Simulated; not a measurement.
Run on fluorite Al2Pd (110), 2 layers: DFT, LDA, PAW with the program's default frozen-core files, scalar-relativistic.

The slab is cut from a bulk crystal relaxed on PAW files (its atoms may have been relaxed since), whose type needn't be the stable one.

Command: `dft run input.yaml --threads 2 --pin off --max-ram 4096MiB --backend cpu --events-out ev --progress --plain --runs-dir out` It took 11 s on 2 threads of Intel(R) Xeon(R) Platinum 8488C (Sapphire Rapids), on a shared host, peak memory 0.64 GiB.

```yaml
crystal:
  lattice:
    - [4.128750832, 0.0, 0.0]
    - [0.0, 5.8389354223, 0.0]
    - [0.0, 0.0, 18.0644]
  atoms:
    - { symbol: Pd, position: [0.0, 0.125, 0.4428606703] }
    - { symbol: Al, position: [0.5, 0.875, 0.4428606703] }
    - { symbol: Al, position: [0.5, 0.375, 0.4428606703] }
    - { symbol: Pd, position: [0.5, 0.625, 0.5571393297] }
    - { symbol: Al, position: [0.0, 0.375, 0.5571393297] }
    - { symbol: Al, position: [0.0, 0.875, 0.5571393297] }
kpoints:
  mp_grid: { grid: [8, 6, 1] }
scf:
  occupations: { method: fermi_dirac, width: 0.05 }
hamiltonian:
  xc: lda
  pseudopotentials: { kind: paw }
output:
  forces: true
  stress: true
  eigenvalues: true
  populations: true
efield:
  axis: 3
  amplitude: 0
  dipole_correction: true
```

Output:

```
Engine: dft
Pseudopotentials: kind: paw
Pseudopotential: Pd, paw, valence charge 18, recommended cutoff 420 eV (normal), Pd.paw
Pseudopotential: Al, paw, valence charge 3, recommended cutoff 420 eV (normal), Al.paw
Functional definition: SPW92
  exchange = slater_x
  correlation = pw_c
Crystal: 6 atoms, lattice volume = 435.488 Å³
Basis set: ecut = 420 eV, 8467 PW (Γ)
Bands: 30, of which v1, the nominal top of the filled ones, is band 24 counted from 1 (23 counted from 0)
Symmetry: 4 space group operations
k-points: 20 of 48
Non-local potential: Pd, projectors of the file, l = 0: 2, l = 1: 2, l = 2: 2, l = 3: 1
Non-local potential: Al, projectors of the file, l = 0: 2, l = 1: 2, l = 2: 1
PAW form: soft (Blöchl's): semilocal exchange-correlation on the pseudo side does not see the compensation charge
PAW frozen core: Pd, regenerated for the run's functional, and the local potential with it (the file was generated under x = pbe(κ = 0.804, μ = 0.2195149727645171), c = pbe(β = 0.06672455060314922))
PAW frozen core: Al, regenerated for the run's functional, and the local potential with it (the file was generated under x = pbe(κ = 0.804, μ = 0.2195149727645171), c = pbe(β = 0.06672455060314922))
PAW one-centre angular grid: Pd, 590 points (default); XC on 64 Gauss nodes
PAW one-centre angular grid: Al, 110 points (default); XC on 64 Gauss nodes
Initial density: superposition of atomic densities (neutral atoms: chi_scale 0, normalization atom), corrected by the library's trained network
Initial wavefunctions: pseudopotential atomic-orbital guess
Functional: x = slater, c = lda
SCF iter   1: F=—  HF=-15739.973569 eV  |F-HF|=—  |Δ(HF+E_count)|=         —  Δρ=3.04e-3  dr2=3.21e-2  ethr=1.77e-3  p=0.000 e·Å  D=1.69e-14 V/Å  ΔV_dip=-0.00 eV  dr2_dipole=2.26e-9  V_vac-E_F(+/−)=4.77/4.77 eV  ⟨swp⟩=11.4  Hψ=3625  notcnv=0
efield: sawtooth ramp at fractional position 0.9500 (placed from the atoms, in the widest stretch of the axis that holds none; the zero of the levels goes with the place), width 0.1000; the density the first Hamiltonian is built on has a dipole p = 0.000 e·Å; the dipole correction subtracts the counter field D = 1.69e-14 V/Å, which shifts the + side's vacuum level by -0.00 eV against the − side's; the planar-averaged density in the ramp window peaks in size at 3.9e-6 e/Å³
preconditioner: auto → LDOS  [metal: Δε(μ)=0.064 eV  Ē_g=5.695 eV  σ=0.050 eV  W_gap=0.29  n_scr=46 (ndim 8)  ℏωp=10.1 eV  f_vac=0.636  D(μ)=4.48/eV (n_scr^D=16)  β→1.0]
SCF iter   2: F=—  HF=-15739.973150 eV  |F-HF|=—  |Δ(HF+E_count)|=   4.19e-4  Δρ=2.50e-3  dr2=2.58e-2  ethr=6.68e-5  p=-0.000 e·Å  D=-4.72e-6 V/Å  ΔV_dip=0.00 eV  dr2_dipole=1.71e-7  V_vac-E_F(+/−)=4.79/4.79 eV  ⟨swp⟩=2.5  Hψ=1338  notcnv=0  defer=5
SCF iter   3: F=—  HF=-15739.968357 eV  |F-HF|=—  |Δ(HF+E_count)|=   4.79e-3  Δρ=5.26e-4  dr2=1.13e-3  ethr=5.38e-5  p=0.000 e·Å  D=1.04e-5 V/Å  ΔV_dip=-0.00 eV  dr2_dipole=2.27e-8  V_vac-E_F(+/−)=4.78/4.78 eV  ⟨swp⟩=2.4  Hψ=1101  notcnv=0  defer=5
SCF iter   4: F=—  HF=-15739.968165 eV  |F-HF|=—  |Δ(HF+E_count)|=   1.92e-4  Δρ=9.78e-5  dr2=7.48e-5  ethr=2.36e-6  p=0.000 e·Å  D=1.68e-6 V/Å  ΔV_dip=-0.00 eV  dr2_dipole=4.11e-10  V_vac-E_F(+/−)=4.77/4.77 eV  ⟨swp⟩=3.1  Hψ=1321  notcnv=0  defer=5
SCF iter   5: F=—  HF=-15739.968116 eV  |F-HF|=—  |Δ(HF+E_count)|=   4.96e-5  Δρ=4.39e-5  dr2=1.53e-5  ethr=1.56e-7  p=0.000 e·Å  D=1.87e-6 V/Å  ΔV_dip=-0.00 eV  dr2_dipole=1.75e-11  V_vac-E_F(+/−)=4.77/4.77 eV  ⟨swp⟩=2.2  Hψ=891  notcnv=0  defer=5
SCF iter   6: F=—  HF=-15739.968114 eV  |F-HF|=—  |Δ(HF+E_count)|=   1.38e-6  Δρ=1.21e-5  dr2=7.87e-7  ethr=3.19e-8  p=0.000 e·Å  D=5.16e-7 V/Å  ΔV_dip=-0.00 eV  dr2_dipole=4.31e-12  V_vac-E_F(+/−)=4.77/4.77 eV  ⟨swp⟩=2.1  Hψ=965  notcnv=0  defer=5
SCF iter   7: F=—  HF=-15739.968115 eV  |F-HF|=—  |Δ(HF+E_count)|=   3.47e-7  Δρ=3.89e-6  dr2=1.13e-7  ethr=2.08e-10  p=0.000 e·Å  D=1.89e-7 V/Å  ΔV_dip=-0.00 eV  dr2_dipole=1.77e-11  V_vac-E_F(+/−)=4.77/4.77 eV  ⟨swp⟩=9.9  Hψ=3056  notcnv=0
SCF iter   8: F=-15739.968115 eV  HF=-15739.968115 eV  |F-HF|=6.48e-10  |Δ(HF+E_count)|=   4.55e-8  Δρ=8.86e-7  dr2=5.68e-9  ethr=2.08e-10  p=0.000 e·Å  D=7.93e-8 V/Å  ΔV_dip=-0.00 eV  dr2_dipole=1.65e-11  V_vac-E_F(+/−)=4.77/4.77 eV  ⟨swp⟩=4.8  Hψ=2065  notcnv=0
SCF 1 converged in 8 iterations: F = -15739.968115 eV  dr2 = 5.68e-9
  greatest PAW one-centre occupation: 0.998 electrons in one spin orbital (limit 2), on the Pd atom at site 0 (counted from 0), in its partial waves of l = 0
SCF converged after 8 iterations
Free energy (F): -15739.968115 eV
Harris-Foulkes:  -15739.968115 eV  (|F-HF|=6.48e-10)
Internal energy: -15739.932113 eV  (E = F + TS)
E sigma→0 (E₀):  -15739.950114 eV
Entropy (-TS):   -0.036001 eV (-6.000 meV/atom)
Fermi energy:    -1.145541 eV
Dipole field:    D = -0.000004 V/Å  (p = -0.000009 e·Å, saw-weighted, corrected)
Work function:   Φ+ = 4.7703 eV   Φ− = 4.7702 eV
Levels:          The Fermi level and band energies are counted from a zero that moves with the ramp; work functions are not
--- Per-component energies (eV) ---
  E_band       = -1114.835447
  E_kinetic    = 1115.400445
  E_local      = -22477.060089  (includes V_loc(G=0)·N_el)
  E_nonlocal   = 487.509565
  E_hartree    = 10487.472638
  E_xc         = -488.170500
  E_vxc        = -533.929022  (∫ρ·V_xc dr)
  E_paw        = -9018.845295  (= ΣΔE_a)
  E_vpaw       = -681.701688  (= ΣTr[D̂ρ^β])
  E_aug_tail   = 0.000378  (compensation charges beyond the density's cutoff)
  E_efield     = 0.000000  (sawtooth field / dipole correction)
  E_vefield    = 0.000000  (∫n·V_field dr)
  E_ewald      = 4152.176413
  E_core_change = 1.584334  (= ΣΔE_core)
  E_smearing   = -0.036001  (= −TS)
  E_closure    = -0.000000  (closes the sum)
  Σ components = -15739.968115   (vs F -15739.968115, Δ=0.00e0)
--- Forces (eV/Å), atoms counted from 1 ---
  atom   1  Pd     0.00000000     0.00000000     0.31906305
  atom   2  Al     0.00000000    -0.01560744     0.31037246
  atom   3  Al     0.00000000     0.01560744     0.31037246
  atom   4  Pd     0.00000000     0.00000000    -0.31907960
  atom   5  Al     0.00000000    -0.01561442    -0.31037559
  atom   6  Al     0.00000000     0.01561442    -0.31037559
  max |Σ_I F_I| component: 2.28e-5 eV/Å
--- Stress (GPa, compression-positive) ---
       -1.631516       0.000000       0.000000
        0.000000      -1.902574       0.000000
        0.000000       0.000000      -0.713307
  P = ⅓ Tr σ = -1.4158 GPa (-14.158 kbar)
--- Band table (eV; the first three rows and the last of 20) ---
  k-point 0: bands = ["-85.8727", "-85.8727", "-51.7597", "-51.7592", "-51.6943", "-51.6928", "-51.5710", "-51.5704", "-9.5617", "-7.1764", "-6.4014", "-5.6319", "-5.4777", "-5.4452", "-4.8706", "-4.6163", "-4.5339", "-4.2840", "-4.2204", "-3.8810", "-3.6737", "-2.8583", "-1.7587", "-1.3413", "-0.9892", "-0.3575", "2.1636", "2.2601", "2.7570", "2.8498"]
  k-point 1: bands = ["-85.8727", "-85.8727", "-51.7597", "-51.7592", "-51.6942", "-51.6929", "-51.5709", "-51.5705", "-9.4476", "-7.3316", "-6.5742", "-5.5762", "-5.4412", "-5.4316", "-4.9764", "-4.6776", "-4.4502", "-4.2817", "-4.2197", "-4.1203", "-3.6071", "-2.1725", "-2.0414", "-1.5127", "-0.8308", "0.4840", "1.6807", "1.8932", "2.3872", "2.9480"]
  k-point 2: bands = ["-85.8727", "-85.8727", "-51.7596", "-51.7593", "-51.6939", "-51.6932", "-51.5708", "-51.5706", "-9.1120", "-7.9142", "-6.4944", "-5.8442", "-5.3843", "-5.1857", "-5.1483", "-4.8100", "-4.3341", "-4.3017", "-4.2979", "-4.2264", "-3.4521", "-2.7117", "-1.0666", "-0.8218", "-0.3768", "0.6087", "1.1493", "1.5338", "2.5692", "3.2397"]
  k-point 19: bands = ["-85.8727", "-85.8727", "-51.7610", "-51.7610", "-51.6934", "-51.6934", "-51.5706", "-51.5706", "-7.1706", "-7.1706", "-6.5824", "-6.5824", "-4.8184", "-4.8184", "-4.7645", "-4.7645", "-4.4640", "-4.4640", "-4.2773", "-4.2773", "-4.2366", "-4.2366", "-1.6841", "-1.6841", "-1.3022", "-1.3022", "1.3542", "1.3542", "2.3412", "2.3412"]
--- Löwdin populations: 6 sites ---
  site symbol       q [e]
     0     Pd     17.3605
     1     Al      3.1990
     2     Al      3.1990
     3     Pd     17.3605
     4     Al      3.1990
     5     Al      3.1990
  spilling = 0.010063 (of n_electrons = 48.000000)
```

populations.tsv:

```
# site	symbol	l	j	q
# orbitals = lowdin
# n_electrons = 48.000000
# spilling = 0.010063
0	Pd	0_4S	-	1.988150
0	Pd	1_4P	-	5.979945
0	Pd	2_4D	-	9.392361
1	Al	0_3S	-	1.190604
1	Al	1_3P	-	2.008414
2	Al	0_3S	-	1.190604
2	Al	1_3P	-	2.008414
3	Pd	0_4S	-	1.988150
3	Pd	1_4P	-	5.979945
3	Pd	2_4D	-	9.392364
4	Al	0_3S	-	1.190604
4	Al	1_3P	-	2.008415
5	Al	0_3S	-	1.190604
5	Al	1_3P	-	2.008415
```

Next run (atoms relaxed), as changes to the input before:

```diff
   eigenvalues: true
-  populations: true
+  write_density: true
+  write_potential: true
+  elf: true
+  volumetric_format: npy
+relax:
+  f_tol: 0.01
+  max_steps: 40
 efield:
```

Results part of the output:

```
Warning: output.stress: scf.convergence.dr2_threshold = 1e-7 eV (the SCF's general default) is looser than the 6e-10 eV advised for a printed stress (1e-10 eV for each atom of the cell: 6). What an SCF threshold leaves in a stress goes as its square root, and in the free energy as the threshold itself, and one threshold admits the most on a small cell: of the crystals measured, under no hybrid fun
WARN: The output density's exchange-correlation potential varies sharply where the density is thin. Do not read a vacuum level from v_tot or v_xc, or from such a field of the output density. On a cell that repeats whose density bears no net charge and no dipole along the vacuum's axis use v_es (v_loc + v_h of the components); under efield.dipole_correction with no amplitude use v_es + v_field, which holds any external_charges[].barrier, or the levels of the report's work_function block, which leave it out; under a non-zero efield.amplitude the vacuum is tilted and has no level; on a cell that repeats and bears such a dipole with no correction it is tilted too, and efield.dipole_correction with no amplitude gives each side of its ramp a level where efield: is served; in a cell that repeats whose density bears a net charge (total_charge, or a fill off its count) it is curved and has none; of a slab under crystal.periodic whose density bears no net charge use v_es, which has a level on each side, short of where the two are joined; of another it falls or rises all the way out and has none; of a slab beside external_charges read slab_vacuum_level instead, which it has where they leave it neutral. The grid or the basis barely resolves most such structure, and the values can differ between equally converged runs; as a rule a tighter scf.convergence.dr2_threshold does not remove it. Where the density itself ripples (under the LDA too) a higher basis.ecutwfc lessens it. The files hold the spikes' plane waves up to the density's cutoff. Files: v_tot_of_output_density and the like, and their columns of v_z.tsv (output.write_potential); v_xc_of_output_density and the like, and their columns of v_comp_z.tsv (output.write_potential_components). Measured: with its Gaussian average of σ = 0.25 Å subtracted twice, the exchange-correlation potential is over 0.1 eV at 192 of the grid points where the equally averaged density (valence and model cores) is under 1e-3 e/Å³, and 0.163 eV at the most among them, at an averaged density of 7.0e-6 e/Å³. The input density's (outcome.potential() and, of a run that writes arrays, v_tot and v_xc) is over 0.1 eV, so measured, at 192 points of its own thin density, 0.163 eV at the most. See output.write_potential in the manual, Limitations
SCF converged after 5 iterations
Free energy (F): -15740.026374 eV
Harris-Foulkes:  -15740.026374 eV  (|F-HF|=2.36e-10)
Internal energy: -15739.987139 eV  (E = F + TS)
E sigma→0 (E₀):  -15740.006756 eV
Entropy (-TS):   -0.039235 eV (-6.539 meV/atom)
Fermi energy:    -1.117566 eV
Dipole field:    D = 0.000001 V/Å  (p = 0.000003 e·Å, saw-weighted, corrected)
[... lines left out ...]
  k-point 19: bands = ["-86.0046", "-86.0046", "-51.8855", "-51.8855", "-51.8346", "-51.8345", "-51.7116", "-51.7116", "-7.3224", "-7.3224", "-6.8664", "-6.8663", "-4.9789", "-4.9789", "-4.8793", "-4.8793", "-4.6214", "-4.6214", "-4.4299", "-4.4299", "-4.4228", "-4.4228", "-1.5032", "-1.5032", "-1.2878", "-1.2877", "1.5266", "1.5266", "2.2018", "2.2018"]
--- Relaxed structure (5 steps of the walk, 5 accepted, 0 SCFs on fresh bases) ---
  F+E_penalty+E_count = -15740.02637386 eV   max|allowed force component| = 6.958e-4 eV/Å
  atoms:
    - { symbol: Pd, position: [0.0, 0.12499999999999999, 0.44505835855115894] }
    - { symbol: Al, position: [0.49999999999999994, 0.8816014079143233, 0.44701401465214724] }
    - { symbol: Al, position: [0.49999999999999994, 0.3683985920856766, 0.44701401465214724] }
    - { symbol: Pd, position: [0.49999999999999994, 0.625, 0.5549417615391802] }
    - { symbol: Al, position: [0.0, 0.38160213610723515, 0.552985925302683] }
    - { symbol: Al, position: [0.0, 0.8683978638927649, 0.552985925302683] }
```

The PAW files were made under PBE.
